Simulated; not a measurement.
A set of 12 reactions (substitution), with CCSD(T)/CBS values in kJ/mol:

```
                                                                            reaction     ΔE
                                        `CCB(CC)CC` + `B[SeH]` → `B[Se]CC` + `CCBCC`   32.9
                                           `CB(O)OCF` + `CCCO` → `CCCOCF` + `CB(O)O`   -6.9
                                         `[SiH3]CSCS` + `NBO` → `OBNCS` + `[SiH3]CS`   27.7
`C[O][SnH]([Cl])[O]C` + `CO[Si](F)(S)Cl` → `CO[Si](F)(Cl)SC` + `C[O][SnH]([OH])[Cl]`  -44.8
                                       `COB(O)C(C)C` + `NCBO` → `COBCN` + `CCB(O)OC`   63.0
                                     `C[SiH](Cl)OC=S` + H₂S → `S=CS` + `C[SiH](O)Cl`  -26.6
                            `CCCCCCl` + `[NH2][Mg][SH]` → `C[S][Mg][NH2]` + `CCCCCl`   33.9
                      `CC(C)[O][Al]([CH3])[F]` + `SBS` → `CSBS` + `CC(C)[O][AlH][F]`   55.2
                                 `C=CC(C)=O` + `FC(F)(F)S` → `C=CSC(F)(F)F` + `CC=O`   37.2
                            `COB(N)F` + `Cl[SiH2][SeH]` → `C[Se][SiH2]Cl` + `NB(O)F`  -51.3
   `[CH3][Sb]([NH2])[SH]` + `[OH][GeH2][SeH]` → `C[Se][GeH2][OH]` + `[NH2][SbH][SH]`   41.1
                                               `FCN[SiH3]` + NH₃ → `NCN[SiH3]` + H–F    7.4
```

Calculated with an electronic-structure code (gas phase, PBE0-D4/def2-TZVP geometries, no zero-point term in ΔE). CCSD(T)/CBS is the MP2 limit (def2-TZVPP, def2-QZVPP) plus CCSD(T) − MP2 in def2-TZVPP, frozen cores. This one scheme is used for every species. DFT in def2-TZVPP. B3LYP here is the variant with VWN-RPA as its local correlation; programs differ in this. Elements past krypton have def2 core potentials. For Ge, Mg, Sb, Se, Sn outer-core shells are correlated without core-valence functions, which leaves a few kJ/mol of doubt a bond. Scalar relativity is left out up to krypton. One conformer a species, not always the lowest.

Q: Give the mean, mean absolute and largest difference (level minus CCSD(T)/CBS, kJ/mol) for: r2SCAN-D4, PBE0-D4, B3LYP-D4, ωB97X-V, PBE, PBE0, B3LYP, MP2/def2-TZVPP, CCSD/def2-TZVPP, CCSD(T)/def2-TZVPP, MP2/def2-QZVPP, SCS-MP2/def2-QZVPP, MP2/CBS(def2), CCSD/CBS(def2). (Estimate.)

A: the program gave:
```json
{"level": "r2SCAN-D4", "mean": "0.1", "mean absolute": "3.0", "largest": "12.5"}
{"level": "PBE0-D4", "mean": "-0.9", "mean absolute": "2.2", "largest": "-6.5"}
{"level": "B3LYP-D4", "mean": "-0.4", "mean absolute": "4.5", "largest": "11.2"}
{"level": "ωB97X-V", "mean": "1.0", "mean absolute": "4.5", "largest": "11.1"}
{"level": "PBE", "mean": "-2.7", "mean absolute": "5.1", "largest": "11.7"}
{"level": "PBE0", "mean": "-1.4", "mean absolute": "3.4", "largest": "7.2"}
{"level": "B3LYP", "mean": "-1.1", "mean absolute": "6.5", "largest": "-16.5"}
{"level": "MP2/def2-TZVPP", "mean": "-0.7", "mean absolute": "2.3", "largest": "6.5"}
{"level": "CCSD/def2-TZVPP", "mean": "1.2", "mean absolute": "3.7", "largest": "6.6"}
{"level": "CCSD(T)/def2-TZVPP", "mean": "0.7", "mean absolute": "2.4", "largest": "-5.1"}
{"level": "MP2/def2-QZVPP", "mean": "-1.1", "mean absolute": "3.2", "largest": "-7.4"}
{"level": "SCS-MP2/def2-QZVPP", "mean": "-1.1", "mean absolute": "1.5", "largest": "-4.0"}
{"level": "MP2/CBS(def2)", "mean": "-1.4", "mean absolute": "4.2", "largest": "-8.3"}
{"level": "CCSD/CBS(def2)", "mean": "0.5", "mean absolute": "1.3", "largest": "-3.7"}
```

The largest T1 diagnostic in the set is 0.018, for `S=CS` (customary mark 0.02).

CCSD(T)/CBS is a level of theory with its own doubt, and the functionals carry their triple-zeta basis error, so these figures describe this set and don't rank the functionals.

Wall times of runs on species here (2 to 22 atoms): PBE0-D4/def2-TZVPP single point (48 runs), 0.15 to 31 s each on 2 to 4 threads, plus one NVIDIA H100 GPU for 10 of the runs; B3LYP-D4/def2-TZVPP single point (48 runs), 0.25 to 17 s each on 2 to 4 threads, plus one NVIDIA H100 GPU for 10 of the runs; wB97X-V/def2-TZVPP single point (48 runs), 0.4 to 39 s each on 2 to 4 threads, plus one NVIDIA H100 GPU for 10 of the runs; MP2/def2-QZVPP single point (39 runs), 3.2 s to 1.7 min each on 2 to 4 threads, plus one NVIDIA H100 GPU for 12 of the runs; PBE0-D4/def2-TZVP relaxation (48 runs), 0.6 s to 7 min each on 2 to 4 threads, plus one NVIDIA H100 GPU for 13 of the runs; PBE0-D4/def2-TZVP vibrational analysis (28 runs), 1.2 s to 6.5 min each on 2 to 4 threads, plus one NVIDIA H100 GPU for one of the runs. They ran on various AMD EPYC, Arm Neoverse and Intel Xeon processors (where recorded). Some hosts and some GPUs were shared, and the program was a development build.
